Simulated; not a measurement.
# RbLuSe2 (NaFeO2 type): a single-point run

Aim: a sound single-point run of RbLuSe2 (NaFeO2 type). The structure is shown as the input types it.

Computed with an electronic-structure code (DFT PBE, scalar-relativistic, plane waves, PAW, unless a step's input says otherwise).

3 further runs of the same task are left out: 3 that didn't finish.

## 1. The system as given

Symmetry: R-3m, No. 166, trigonal system. The conventional cell has a = 4.169 Å, b = 4.169 Å, c = 23.929 Å, α = 90.00°, β = 90.00°, γ = 120.00°. Rb (site symmetry -3m) is surrounded by 6 Se at 3.44 Å. Around Lu (site symmetry -3m) lie 6 Se at 2.86 Å. Around Se (site symmetry 3m) lie 3 Lu at 2.86 Å and 3 Rb at 3.44 Å.

As a file:

```cif
data_structure
_symmetry_space_group_name_H-M 'R-3m:H'
_symmetry_Int_Tables_number 166
_cell_length_a 4.1688
_cell_length_b 4.1688
_cell_length_c 23.9293
_cell_angle_alpha 90.000
_cell_angle_beta 90.000
_cell_angle_gamma 120.000
_cell_volume 360.16
loop_
_atom_site_label
_atom_site_type_symbol
_atom_site_symmetry_multiplicity
_atom_site_Wyckoff_symbol
_atom_site_fract_x
_atom_site_fract_y
_atom_site_fract_z
_atom_site_occupancy
Rb1 Rb 3 b 0.66667 0.33333 0.83333 1
Lu1 Lu 3 a 0.00000 0.00000 0.00000 1
Se1 Se 6 c 0.33333 0.66667 0.93582 1
```

## 2. Input and run

input.yaml

```yaml
crystal:
  lattice:
    - [2.084423676099, 1.203442570501, 7.9764471708]
    - [-2.084423676099, 1.203442570501, 7.9764471708]
    - [0.0, -2.406885141002, 7.9764471708]
  atoms:
    - { symbol: Rb, position: [0.5, 0.5, 0.5] }
    - { symbol: Lu, position: [0.0, 0.0, 0.0] }
    - { symbol: Se, position: [0.269151541, 0.269151541, 0.269151541] }
    - { symbol: Se, position: [0.730848459, 0.730848459, 0.730848459] }
basis:
  ecutwfc: 420
  ecutrho_ratio: 4
kpoints:
  mp_grid: { grid: [1, 1, 1] }
hamiltonian:
  xc: pbe
scf:
  occupations: { method: gaussian, width: 0.05 }
  max_iter: 75
output:
  forces: true
  stress: true
```

Started as:

```
$ dft run input.yaml --threads 2 --pin off --max-ram 2662MiB --backend cpu --events-out ev --progress --plain --runs-dir out
```

What happens when this is run?

The program finished normally. That alone doesn't make the input a sound one.

The suspect setting: kpoints.mp_grid.grid is [1, 1, 1]. One k-point can't sample the Brillouin zone of so small a cell.

To check: set kpoints.mp_grid.grid to [10, 10, 10].

Timing: of two timed runs behind this (inputs of 4 atoms), the shorter needed 0.47 s of wall time and the longer 44 s, on 2 threads of Intel Xeon 6975P-C (Granite Rapids). Among them: PBE single point, 44 s. The hosts were shared, and the program was a development build.
